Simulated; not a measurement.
How far is this Mg3Cd2S5 from the hull?

These are results of DFT PBE, scalar-relativistic, plane waves, PAW, not measurements. Settings: cutoff 420 eV, Γ-centred meshes spaced at most about 0.3 Å⁻¹ (2π included), Gaussian smearing. No spin polarisation.

Formation energies are uncorrected and refer to the elements' standard structures at the same level.

All energies are static (0 K, no zero-point motion). The reference form of S is held partly by dispersion forces, which this level lacks.

The competitors are the elements and 16 reference phases of this chemical system (from databases or known types, among them Cd2S, CdS, CdS2, Mg15Cd, Mg2Cd, Mg3Cd, Mg5Cd, Mg7Cd), relaxed at the same level; other known phases may be missing.

The candidate was reached from: Mg and Cd ordered on rock salt sites.

```xyz
10
Lattice="-1.8903 1.8903 13.3942 1.8903 -1.8903 13.3942 1.8903 1.8903 -13.3942" Properties=species:S:1:pos:R:3 pbc="T T T"
Mg    0.0000    0.0000   15.9860
Mg    0.0000    0.0000   10.8024
Mg    0.0000    0.0000    0.0000
Cd    0.0000    0.0000    5.3145
Cd    0.0000    0.0000   21.4740
S     0.0000    0.0000   18.6610
S     0.0000    0.0000    8.1274
S     0.0000    0.0000   24.2109
S     0.0000    0.0000   13.3942
S     0.0000    0.0000    2.5776
```

Problem. Into what would it decompose?

Solution. Its formation energy is -1.058 eV/atom. The lowest competing mixture at this composition is this:

```tsv
phase	space group	source	share of atoms	ΔE_f (eV/atom)
CdS	P6_3mc (No. 186)	COD	0.4000	-0.660
MgS	Fm-3m (No. 225)	textbook type	0.6000	-1.444
```

The mixture lies at -1.130 eV/atom, and the candidate lies 72 meV/atom above it. The candidate matches no cell in the subsets of the Crystallography Open Database and the Materials Project at hand. It is metastable at best. Whether it is a true minimum wasn't tested by phonons.
